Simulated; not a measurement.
## An added Zn started as a split pair with a Li atom in rocksalt LiCl, 65 atoms, charge 0

All numbers come from an electronic-structure code (PAW, plane waves, no spin–orbit coupling) at the single k point (¼, ¼, ¼) without its symmetry partners. The atoms were relaxed with PBEsol in a fixed cell; other functionals are single points on those atoms unless said otherwise. The valence top and gap of the host come from its small cell on a dense mesh, with the band extrema sought between the mesh points, lined up by the mean potential, PBEsol gap 6.34 eV, r²SCAN gap 7.46 eV.

Cell: a = 10.133 Å, b = 10.133 Å, c = 10.133 Å, α = 90.00°, β = 90.00°, γ = 90.00°.

Nearest atoms after relaxation, from the placed atom (for vacancies from the middle of the vacant sites): Li at 2.32 Å, Cl at 2.62 Å, Cl at 2.62 Å, Cl at 2.64 Å, Cl at 3.09 Å, Cl at 3.10 Å, Cl at 3.10 Å, Li at 3.17 Å.

Chemical potentials μ are those of reference phases of the elements at zero temperature by the same functional (the usual solids, diamond for C, grey Sn, and the molecules H2, N2, O2, F2, Cl2, Br2 and S8).

| functional | E(defect) − E(host) − Σ nμ + q·E_VBM (eV) | monopole (eV) | alignment (eV) | formation energy at E_F = VBM (eV) | moment (μB) | wall time, shared host |
| --- | --- | --- | --- | --- | --- | --- |
| PBEsol | 4.11 | 0.00 | 0.00 | 4.11 | 0 (no spin) | 34 s on 8 threads of EPYC 9R45 (relaxation) |

Task: Estimate the formation energy and moment that r²SCAN gives on these atoms.

Result: 4.65 eV at E_F = VBM, moment 0 (no spin).

r²SCAN one-electron levels near the gap (the ten most localised at most), from the host's valence top:

```tsv
level (eV)	spin	filling	atoms sharing it	element of the atom with most weight
-0.14	both	2.00	25.2	spread
-0.13	both	2.00	28.3	spread
-0.07	both	2.00	29.5	spread
-0.06	both	2.00	28.5	spread
-0.03	both	2.00	28.4	spread
0.09	both	2.00	27.7	spread
0.17	both	2.00	29.2	spread
4.16	both	2.00	3.4	Zn
7.55	both	0.00	9.3	Zn
7.75	both	0.00	26.2	spread
```

All elements are taken at their own reference at once; growth conditions shift these energies, within the limits that competing phases set.

One k point and a cell of this size can leave errors of several tenths of an eV in such numbers.
